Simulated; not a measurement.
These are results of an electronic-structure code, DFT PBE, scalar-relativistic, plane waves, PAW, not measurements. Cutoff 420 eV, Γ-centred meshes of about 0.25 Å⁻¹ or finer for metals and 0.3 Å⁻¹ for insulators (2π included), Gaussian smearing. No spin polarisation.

All energies are static (0 K, no zero-point motion).

Two relaxed structures of Zn3In4O:

A.

```xyz
8
Lattice="4.1583 2.4008 2.8303 -4.1583 2.4008 2.8303 0.0000 -4.8016 2.8303" Properties=species:S:1:pos:R:3 pbc="T T T"
Zn    2.5347   -1.4634    5.4383
Zn    0.0000    2.9268    5.4383
Zn   -2.5347   -1.4634    5.4383
In    0.0000    0.0000    5.2694
In   -2.5730    1.4855    4.9364
In    0.0000   -2.9710    4.9364
In    2.5730    1.4855    4.9364
O     0.0000    0.0000    7.5057
```

B.

```xyz
8
Lattice="-3.5023 3.5023 3.5023 3.5023 -3.5023 3.5023 3.5023 3.5023 -3.5023" Properties=species:S:1:pos:R:3 pbc="T T T"
Zn    0.0000    3.5023    0.0000
Zn    3.5023    0.0000    0.0000
Zn    0.0000    0.0000    3.5023
In    1.3022    1.3022   -1.3022
In    1.3022   -1.3022    1.3022
In   -1.3022    1.3022    1.3022
In    2.2001    2.2001    2.2001
O     0.0000    0.0000    0.0000
```

Task: Which form is favoured at zero pressure, and by what margin per atom?

Result: A is lower, by 43 meV/atom. A has space group R3m (No. 160), 21.2 Å³/atom and no gap on its mesh; B has space group I-43m (No. 217), 21.5 Å³/atom and no gap. In A, Zn has 1 O at 2.02 Å and 5 In at 2.93–2.99 Å; In on a site of symmetry 3m is surrounded by 1 O at 2.24 Å, 3 Zn at 2.93 Å and 3 In at 2.99 Å; around O lie 3 Zn at 2.02 Å and 1 In at 2.24 Å; 1 more site not described. In B, around Zn lie 4 In at 2.87 Å, 4 In at 3.37 Å, 2 O at 3.50 Å and 4 Zn at 3.50 Å; around In lie 1 O at 2.26 Å, 3 Zn at 2.87 Å and 3 Zn at 3.37 Å; O is surrounded by 4 In at 2.26 Å and 6 Zn at 3.50 Å. Both come from trial cells of a structure search, whose lowest cell (P3m1, 20.9 Å³/atom) lies 47 meV/atom below the lower of the two.

Trial moments fell under 0.15 μB along the way in R3m and I-43m; another start might hold them. Cells relaxed within their symmetry can be saddle points. Some candidate types were left out of the draw beforehand, so a known form may be missing.

The preference for A most likely comes from which metal binds the oxygen. Both forms place O in a fourfold metal cage, but in A three of the four neighbours are Zn at 2.02 Å, close to the bond in zinc oxide, whereas in B all four are In and Zn is left with essentially metallic contacts. Zinc binds oxygen more strongly than indium does, per oxygen atom, so exchanging In–O for Zn–O contacts should lower the energy, though the metal framework changes too and its share isn't separated here. The absence of a gap fits a metal-rich suboxide: oxygen can take up only two electrons per formula unit, leaving most of the Zn and In valence electrons in delocalised s–p states. A is also slightly denser, so modest pressure should not reverse the order. The ranking holds only between these two forms, since the P3m1 cell lies lower still. Nor does it show that the compound would form, as separation into zinc oxide and the two metals is a likely competitor.

Wall times with 8 atoms in the input, where recorded: PBE single point (4 runs), 11 to 17 s each; PBE cell relaxation (3 runs), 26 s to 2 min each. They ran on one thread of Intel Xeon 6975P-C (Granite Rapids). Launch command: `dft run input.yaml --threads 1 --pin off --max-ram 2560MiB --backend cpu --events-out ev --progress --plain --runs-dir out`. The times give a sense of scale, and aren't a controlled comparison. The hosts were shared with other jobs. The program was a development build.
